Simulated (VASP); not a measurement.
# BAs in VASP: one cell, several levels of theory, part 2 of 2

VASP 6.6.1, plane waves, PAW.

## Step 3: r2SCAN at this geometry

INCAR reads:

```
ENCUT = 520.000000
SIGMA = 0.010000
EDIFF = 1.00e-07
ALGO = Normal
METAGGA = R2SCAN
PREC = Accurate
IBRION = -1
ISIF = 2
ISMEAR = 0
NBANDS = 11
NELM = 120
NSW = 0
LASPH = .TRUE.
LCHARG = .TRUE.
LELF = .TRUE.
LWAVE = .FALSE.
LREAL = .FALSE.
```

KPOINTS reads:

```
KPOINTS created by Atomic Simulation Environment
0
Gamma
10 10 10
0 0 0
```

KPOINTS_OPT reads:

```
special points
7
Reciprocal
0.0000000000 0.0000000000 0.0000000000 1
-0.5000000000 -0.5000000000 0.0000000000 1
-0.3750000000 -0.3750000000 0.2500000000 1
-0.3750000000 0.0000000000 0.3750000000 1
0.0000000000 0.0000000000 0.5000000000 1
-0.5000000000 -0.2500000000 0.2500000000 1
0.0000000000 0.4000000000 0.4000000000 1
```

POSCAR reads:

```
B  As
 1.0000000000000000
     0.0422563277000000    2.4341239313999998    2.4341239313999998
     2.4341239313999998    0.0422563277000000    2.4341239313999998
     2.4341239313999998    2.4341239313999998    0.0422563277000000
 B   As
   1   1
Cartesian
  0.0026891203378768  0.0026891203378768  0.0026891203378768
  1.2249369272871229  1.2249369272871229  1.2249369272871229
```

Run with:

```
$ mpirun -np 1 vasp_std
```

Standard output, without the iteration lines:

```text
POSCAR found type information on POSCAR B As
 POSCAR found :  2 types and       2 ions
 -----------------------------------------------------------------------------
|                                                                             |
|                                                                             |
|     You enforced a specific xc type in the INCAR file but a different       |
|     I HOPE YOU KNOW WHAT YOU ARE DOING!                                     |
|                                                                             |
 -----------------------------------------------------------------------------

 LDA part: xc-table for (None), standard interpolation
 POSCAR, INCAR and KPOINTS ok, starting setup
 FFT: planning ... GRIDC
 FFT: planning ... GRID_SOFT
 FFT: planning ... GRID
 WAVECAR not read
 entering main loop
 Start KPOINTS_OPT (optional k-point list driver)
k-point batch [1-7\7]
```

OSZICAR:

```text
N       E                     dE             d eps       ncg     rms          rms(c)
DAV:   1     0.114904252695E+01    0.11490E+01   -0.38891E+03  2552   0.658E+02
DAV:   2    -0.230683635640E+02   -0.24217E+02   -0.23034E+02  3426   0.107E+02
DAV:   3    -0.238019013294E+02   -0.73354E+00   -0.73156E+00  3152   0.173E+01
DAV:   4    -0.238038974407E+02   -0.19961E-02   -0.19960E-02  2834   0.103E+00
DAV:   5    -0.238039006019E+02   -0.31611E-05   -0.31611E-05  3074   0.437E-02    0.477E+00
DAV:   6    -0.222662427726E+02    0.15377E+01   -0.87076E-01  2732   0.475E+00    0.268E+00
DAV:   7    -0.222387915744E+02    0.27451E-01   -0.16596E-01  2996   0.211E+00    0.951E-01
DAV:   8    -0.222370559793E+02    0.17356E-02   -0.14680E-02  2914   0.906E-01    0.896E-02
DAV:   9    -0.222372474673E+02   -0.19149E-03   -0.40472E-04  2965   0.142E-01    0.446E-02
DAV:  10    -0.222372923984E+02   -0.44931E-04   -0.33332E-05  2819   0.488E-02    0.146E-02
DAV:  11    -0.222372933459E+02   -0.94755E-06   -0.57443E-06  2870   0.201E-02    0.524E-03
DAV:  12    -0.222372939223E+02   -0.57639E-06   -0.20554E-07  2973   0.332E-03    0.663E-04
DAV:  13    -0.222372940776E+02   -0.15528E-06   -0.15547E-08  1429   0.859E-04    0.493E-04
DAV:  14    -0.222372940916E+02   -0.13996E-07   -0.10603E-09  1306   0.264E-04
   1 F= -.22237294E+02 E0= -.22237294E+02  d E =-.282493E-15
       N       E                     dE             ncg
DAV:   1     0.148906863565E+04   -0.16918E+04      154
DAV:   2     0.132203763187E+04   -0.16703E+03      210
DAV:   3     0.131754648013E+04   -0.44912E+01      204
DAV:   4     0.131753611096E+04   -0.10369E-01      180
DAV:   5     0.131753609168E+04   -0.19282E-04      190
DAV:   6     0.131753609162E+04   -0.59626E-07      176
```

From OUTCAR:

```text
k-points           NKPTS =    116   k-points in BZ     NKDIM =    116   number of bands    NBANDS=     11

   NELECT =       8.0000    total number of electrons

   dimension x,y,z NGX =    28 NGY =   28 NGZ =   28
   dimension x,y,z NGXF=    56 NGYF=   56 NGZF=   56

  energy-cutoff  :      520.00
  volume of cell :       28.09
      direct lattice vectors                 reciprocal lattice vectors
     0.042256328  2.434123931  2.434123931    -0.210840536  0.207242806  0.207242806
     2.434123931  0.042256328  2.434123931     0.207242806 -0.210840536  0.207242806
     2.434123931  2.434123931  0.042256328     0.207242806  0.207242806 -0.210840536

 k-points in reciprocal lattice and weights: KPOINTS created by Atomic Simulation Env
   0.00000000  0.00000000  0.00000000       0.001
   0.10000000 -0.00000000  0.00000000       0.006
   0.20000000 -0.00000000  0.00000000       0.006
   0.30000000  0.00000000  0.00000000       0.006
   0.40000000  0.00000000  0.00000000       0.006
   0.50000000  0.00000000 -0.00000000       0.003
   0.10000000  0.10000000  0.00000000       0.006
   0.20000000  0.10000000  0.00000000       0.012
[... 108 more k-points ...]

 E-fermi :   5.7966

 k-point     1 :       0.0000    0.0000    0.0000
  band No.  band energies     occupation
      1     -10.1864      2.00000
      2       5.5669      2.00000
      3       5.7472      2.00000
      4       5.7472      2.00000
      5       8.7277      0.00000
      6       9.2459      0.00000
      7       9.2459      0.00000
      8      10.5341      0.00000
      9      15.9209      0.00000
     10      19.0176      0.00000
     11      19.0176      0.00000

 k-point     2 :       0.1000   -0.0000    0.0000
  band No.  band energies     occupation
      1     -10.0160      2.00000
      2       4.3055      2.00000
      3       5.2704      2.00000
      4       5.4232      2.00000
      5       9.0108      0.00000
      6       9.4694      0.00000
      7       9.6617      0.00000
      8      11.5011      0.00000
      9      16.5716      0.00000
     10      17.9400      0.00000
     11      18.0755      0.00000

 k-point     3 :       0.2000   -0.0000    0.0000
  band No.  band energies     occupation
      1      -9.5135      2.00000
      2       1.8722      2.00000
      3       4.6776      2.00000
      4       4.8033      2.00000
      5       8.9117      0.00000
      6      10.0895      0.00000
      7      10.4035      0.00000
      8      13.2497      0.00000
      9      17.0896      0.00000
     10      17.4308      0.00000
     11      17.5863      0.00000

 k-point     4 :       0.3000    0.0000    0.0000
  band No.  band energies     occupation
      1      -8.7168      2.00000
      2      -0.4951      2.00000
      3       4.1623      2.00000
      4       4.2520      2.00000
      5       8.6228      0.00000
      6      10.5457      0.00000
      7      10.8082      0.00000
      8      14.6420      0.00000
      9      17.3447      0.00000
     10      17.7865      0.00000
     11      17.9903      0.00000

 k-point     5 :       0.4000    0.0000    0.0000
  band No.  band energies     occupation
      1      -7.7642      2.00000
      2      -2.4353      2.00000
      3       3.8347      2.00000
      4       3.8966      2.00000
      5       8.4205      0.00000
      6      10.5995      0.00000
      7      10.8296      0.00000
      8      15.1346      0.00000
      9      18.2177      0.00000
     10      19.2036      0.00000
     11      19.6600      0.00000

 k-point     6 :       0.5000    0.0000   -0.0000
  band No.  band energies     occupation
      1      -7.2085      2.00000
      2      -3.3261      2.00000
      3       3.7238      2.00000
      4       3.7752      2.00000
      5       8.3505      0.00000
      6      10.5656      0.00000
      7      10.7896      0.00000
      8      15.1471      0.00000
      9      19.0265      0.00000
     10      20.6333      0.00000
     11      21.2504      0.00000

 k-point     7 :       0.1000    0.1000    0.0000
  band No.  band energies     occupation
      1      -9.9624      2.00000
      2       4.5769      2.00000
      3       4.7870      2.00000
      4       4.9240      2.00000
      5       8.6229      0.00000
      6      10.0422      0.00000
      7      10.3123      0.00000
      8      11.3426      0.00000
      9      16.6995      0.00000
     10      16.8791      0.00000
     11      19.2634      0.00000

 k-point     8 :       0.2000    0.1000    0.0000
  band No.  band energies     occupation
      1      -9.5729      2.00000
      2       2.6483      2.00000
      3       4.0808      2.00000
      4       4.5311      2.00000
      5       8.7774      0.00000
      6      10.4514      0.00000
      7      11.0191      0.00000
      8      12.4551      0.00000
      9      16.1489      0.00000
     10      17.9522      0.00000
     11      18.7646      0.00000

 k-point     9 :       0.3000    0.1000    0.0000
  band No.  band energies     occupation
      1      -8.8724      2.00000
      2       0.3208      2.00000
      3       3.5924      2.00000
      4       3.8932      2.00000
      5       9.0601      0.00000
      6      10.5278      0.00000
      7      11.5779      0.00000
      8      13.3825      0.00000
      9      16.8202      0.00000
     10      18.4806      0.00000
     11      18.9008      0.00000

 k-point    10 :       0.4000    0.1000    0.0000
  band No.  band energies     occupation
      1      -7.9486      2.00000
      2      -1.7566      2.00000
      3       3.2858      2.00000
      4       3.3779      2.00000
      5       8.9979      0.00000
      6      10.6199      0.00000
      7      11.5560      0.00000
      8      14.5072      0.00000
      9      17.6988      0.00000
     10      19.0128      0.00000
     11      20.1648      0.00000

 k-point    11 :       0.5000    0.1000    0.0000
  band No.  band energies     occupation
      1      -7.1537      2.00000
      2      -3.0968      2.00000
      3       2.8973      2.00000
      4       3.3984      2.00000
      5       8.9362      0.00000
      6      10.6573      0.00000
      7      11.2789      0.00000
      8      15.3846      0.00000
      9      18.4218      0.00000
     10      20.0774      0.00000
     11      20.9188      0.00000

[... the tables of k-points 12 to 116 left out ...]

  Total       -0.5629559     -0.5629559     -0.5629559     -0.4577148     -0.4577148     -0.4577148
  in kB      -32.1058788    -32.1058788    -32.1058788    -26.1038863    -26.1038863    -26.1038863
  external PRESSURE =     -32.1058788 kB  Pullay stress =       0.0000000 kB

 POSITION                                       TOTAL-FORCE (eV/Angst)
 -----------------------------------------------------------------------------------
      0.00269      0.00269      0.00269         0.002348      0.002348      0.002348
      1.22494      1.22494      1.22494        -0.002348     -0.002348     -0.002348
 -----------------------------------------------------------------------------------
    total drift:                                0.000179      0.000179      0.000179

  FREE ENERGIE OF THE ION-ELECTRON SYSTEM (eV)
  ---------------------------------------------------
  free  energy   TOTEN  =       -22.2372940916 eV

  energy  without entropy=      -22.2372940916  energy(sigma->0) =      -22.23729409
```

Hardware: 1 MPI rank of Intel Xeon Platinum 8488C, shared host.

The levels at the points of KPOINTS_OPT are read from vasprun.xml.

Levels at the named points, in eV from the top of band v (v: the last filled band by count, c: the next):

```tsv
point	v−1	v	c	c+1
Γ	0.00	0.00	2.98	3.50
X	-4.36	-4.11	1.44	1.81
U	-6.09	-3.52	2.40	5.57
K	-6.04	-3.74	2.07	6.09
L	-2.02	-1.97	2.60	4.82
W	-5.60	-5.31	5.56	6.20
```

The r2SCAN gap is 1.32 eV and indirect (Γ to (0.00, 0.40, 0.40)), with 2.98 eV as the least direct one. Pressure: -3.21 GPa; the forces vanish within 0.01 eV/Å.

The maps below are laid out on this run's own conventional cell (a, b, c = 3.383, 3.383, 8.505 Å).

Density in a lattice plane of the grid's cell (edges 3.38 and 8.51 Å, at 0.000 of the third edge), which holds B and As.

Ten even steps from ' ' (-0.30 e/Å³) to '@' (0.75 e/Å³):
```
@@%%**++==--==++**%%
@@%%++==------==++%%
@@%%**==------==**%%
++####++==--==++####
  --%%##++==++##%%--
++##%%##**++**##%%##
####**++++++++++**##
====================
--------======------
------====++====----
----==++**##**++==--
----==**%%@@%%**==--
----==++%%@@%%++==--
------==++**++==----
--------======------
--------======------
--======++++++======
++******************
%%%%%%##******##%%%%
++%%%%**++++++**%%%%
```
Columns run along the first of these edges and rows up along the second, over one cell in 10 and 20 even steps from the bottom left corner. Atoms in the plane (fractional): B at (1.00, 1.00), As at (1.00, 0.75).

ELF in the same plane.

Ten even steps from '0' (0.01) to '9' (0.92):
```
4565323565
9973000379
9974101479
6776313677
3588646885
5788757887
6777545777
3333333333
0001343100
0013555310
0025787520
0037999730
0037999730
0014787410
0001343100
0002343200
1234555432
4577767775
2588777885
0278656872
```
Columns run along the first of these edges and rows up along the second, over one cell in 10 and 20 even steps from the bottom left corner. Atoms in the plane (fractional): B at (1.00, 1.00), As at (1.00, 0.75).

Both are smooth fields of the valence electrons: close to the nuclei they are not physical.

Maxima of ELF outside the ion cores: 0.94 on the B–As line, 1.0 Å from B.

## Step 4: What came out

What follows sums up all 2 parts.

| level | gap (eV) | pressure (GPa) | unnamed code: gap (eV) | unnamed code: pressure (GPa) |
| --- | --- | --- | --- | --- |
| PBE | 1.13 | -0.66 | 1.14 | -1.23 |
| r2SCAN | 1.32 | -3.21 | 1.32 | -3.40 |

What this shows: The gap runs from 1.13 eV (PBE) to 1.32 eV (r2SCAN). At this one volume the pressure spans -3.2 GPa (r2SCAN) to -0.7 GPa (PBE): PBE wants the largest cell and r2SCAN the smallest. The two programs agree on the gap within 0.02 eV, far less than the spread between functionals. Each program uses its own PAW datasets and cutoff. VASP's cell holds 8 valence electrons and the unnamed code's 18.

Wall-clock times with 2 atoms in the input: PBE single point, 45 s; r2SCAN single point, 2.6 min. They ran on one MPI rank of Intel Xeon Platinum 8488C. The times give a sense of scale, and aren't a controlled comparison. The machines were shared with other jobs.
